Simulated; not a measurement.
The cell is an ordered 8-atom cell of AlIn3N4 on the zincblende lattice (Cm); cell and atoms were relaxed with r2SCAN. Space group Cm (No. 8), monoclinic; a = 11.358 Å, b = 3.406 Å, c = 5.942 Å, β = 99.9° in the conventional setting, 14.15 Å³ an atom. Al is surrounded by 4 N at 1.88–1.98 Å; In is surrounded by 4 N at 2.14–2.22 Å; In is surrounded by 4 N at 2.12–2.17 Å; In is surrounded by 4 N at 2.12–2.18 Å; N is surrounded by 2 Al at 1.98 Å and 2 In at 2.18–2.22 Å; N is surrounded by 1 Al at 1.91 Å and 3 In at 2.17–2.18 Å; N is surrounded by 1 Al at 1.88 Å and 3 In at 2.14–2.15 Å; N is surrounded by 4 In at 2.12–2.14 Å.

```cif
data_structure
_symmetry_space_group_name_H-M 'Cm'
_symmetry_Int_Tables_number 8
_cell_length_a 11.3582
_cell_length_b 3.4065
_cell_length_c 5.9418
_cell_angle_alpha 90.000
_cell_angle_beta 99.891
_cell_angle_gamma 90.000
_cell_volume 226.48
loop_
_atom_site_label
_atom_site_type_symbol
_atom_site_symmetry_multiplicity
_atom_site_Wyckoff_symbol
_atom_site_fract_x
_atom_site_fract_y
_atom_site_fract_z
_atom_site_occupancy
Al1 Al 2 a 0.00010 0.00000 0.00167 1
In1 In 2 a 0.00011 0.50000 0.50046 1
In2 In 2 a 0.24586 0.50000 0.24009 1
In3 In 2 a 0.25508 0.00000 0.76138 1
N1 N 2 a 0.44951 0.00000 0.84460 1
N2 N 2 a 0.43965 0.50000 0.28331 1
N3 N 2 a 0.16802 0.00000 0.05447 1
N4 N 2 a 0.19168 0.50000 0.56402 1
```

The questions ask for values computed with an electronic-structure code on this geometry. Simulation only: non-magnetic, and no claim that this is the phase found in nature.

Given (8×8×4 mesh): The r2SCAN gap is direct at Γ: 0.57 eV.

Question: What does PBE give for the gap (8×8×4 mesh)?

Answer: The PBE gap is direct at Γ: 0.26 eV. The gap differs by -0.31 eV from r2SCAN's.

Question: Estimate the gap with HSE06 on 4×4×4.

Answer: HSE06 gives a direct gap of 1.25 eV at Γ. The gap differs by +0.68 eV from r2SCAN's.

Question: What do these levels agree on?

Answer: r2SCAN covers 32 % of the step from PBE to HSE06. Among these functionals the gap stays direct.

The meshes of the hybrids are coarse, so their gaps aren't converged to the digits shown.

Run times: 7 timed runs behind this (inputs of 8 atoms) took 8.2 to 95 s of wall time each (median 47 s), on 2 threads of AMD EPYC 7R13 (Zen 3), plus one NVIDIA H100 GPU for 3 of the runs. Among them: PBE band structure, 20 s on 2 threads; r2SCAN single point, 34 s on 2 threads; HSE06 single point, 47 s on one NVIDIA H100 GPU, with 2 threads; PBE relaxation, 94 s on 2 threads; r2SCAN relaxation, 95 s on 2 threads. Launch command of the longest: `dft run input.yaml --threads 2 --pin off --max-ram 18432MiB --backend cpu --events-out ev --progress --plain --runs-dir out`. This isn't a like-for-like benchmark. The hosts were shared, so the times are rough. The program was a development build.
